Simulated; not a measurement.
Theory: DFT PBE, scalar-relativistic, plane waves, PAW. All cells share a 420 eV cutoff and Γ-centred k meshes spaced at most about 0.3 Å⁻¹ (about 0.25 or finer for metals, 2π included). Spin is collinear in cells that carry moments; the others ran without spin or lost their moments.

All energies are static (0 K, no zero-point motion).

Question: Which of these relaxed structures of CoSi4Ru3 is the lowest in energy?
A.
(parallel moments up to 0.7 μB)
```
Si Co Ru
1.0
     4.12464    0.00000    0.00000
     0.00000    4.12464    0.00000
     0.00000    0.00000    5.79828
Si Co Ru
4 1 3
Direct
  0.00000 0.50000 0.24537
  0.00000 0.50000 0.75463
  0.50000 0.00000 0.24537
  0.50000 0.00000 0.75463
  0.50000 0.50000 0.00000
  0.00000 0.00000 0.50000
  0.50000 0.50000 0.50000
  0.00000 0.00000 0.00000
```

B.
(no moments)
```
Co Si Ru
1.0
     2.92216    0.00000    0.00000
     0.00000    2.92216    0.00000
     0.00000    0.00000   11.43354
Co Si Ru
1 4 3
Direct
  0.00000 0.00000 0.00000
  0.50000 0.50000 0.11379
  0.50000 0.50000 0.37158
  0.50000 0.50000 0.62842
  0.50000 0.50000 0.88621
  0.00000 0.00000 0.24224
  0.00000 0.00000 0.50000
  0.00000 0.00000 0.75776
```

Answer: B. The other, A, lies 38 meV/atom higher. Forms: B P4/mmm; A P4/mmm. Counting Si atoms around Co and Ru (those within 1.25 times the shortest such distance or 1.15 times the sum of covalent radii, 1.27 where that leaves under three): B has Co 8, Ru 8; A has Co 8, Ru 8. Both come from invented guesses. Shaken at random and relaxed again, B came back.

The magnetic state reached may not be the lowest. Cells without such a test can be saddle points. Some structure types and database cells were kept out of the candidates from the start, so a known form may be missing.
